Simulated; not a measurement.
This V2N structure is the end of a relaxation. The cell was found from a structure generator's guess, not taken from experiment.

Computed with an electronic-structure code, DFT PBE, scalar-relativistic, plane waves, PAW. Cutoff 420 eV, Γ-centred mesh, Gaussian smearing, no spin polarisation.

```
V N
1.0
     2.88185    0.00000    0.00000
    -1.44092    2.49575    0.00000
     0.00000    0.00000    4.42192
V N
2 1
Cartesian
  1.4409 0.8319 1.1023
  0.0000 1.6638 3.3196
  0.0000 0.0000 0.0000
```

Energies over the elements count from the elements' standard structures at the same level (N₂ as a molecule), with no fitted energy shifts.

Task: Find its symmetry and describe it.

Result: P-3m1 (No. 164), the anti-cadmium iodide type. Conventional cell: a = 2.882 Å, c = 4.422 Å. Around V lie 3 N at 2.00 Å and 12 V at 2.76–2.88 Å; N is surrounded by 6 V at 2.00 Å.

Task: How far does it lie from the elements in energy?

Result: −0.91 eV/atom. It lies below the elements, which doesn't yet make it stable against other compounds or structures.

Task: Is it a metal?

Result: Yes, bands cross the Fermi level on the 18×18×10 mesh.

The last run used an 18×18×10 mesh (in the run's order of axes) for its 3-atom cell and Gaussian smearing of 0.10 eV. Trial moments died out on the coarse mesh, so the last step has no spin; another magnetic start might hold. Symmetry constrained the relaxation, so the result can be a saddle point.

Wall times with 3 atoms in the input, where recorded: PBE single point (3 runs), 1.9 to 7 s each; PBE cell relaxation, 44 s. They ran on one thread of Intel Xeon Platinum 8259CL (Skylake/Cascade Lake). Launch command: `dft run input.yaml --threads 1 --pin off --max-ram 3072MiB --backend cpu --events-out ev --progress --plain --runs-dir out`. The times give a sense of scale, and aren't a controlled comparison. The hosts were shared, and the program was a development build.
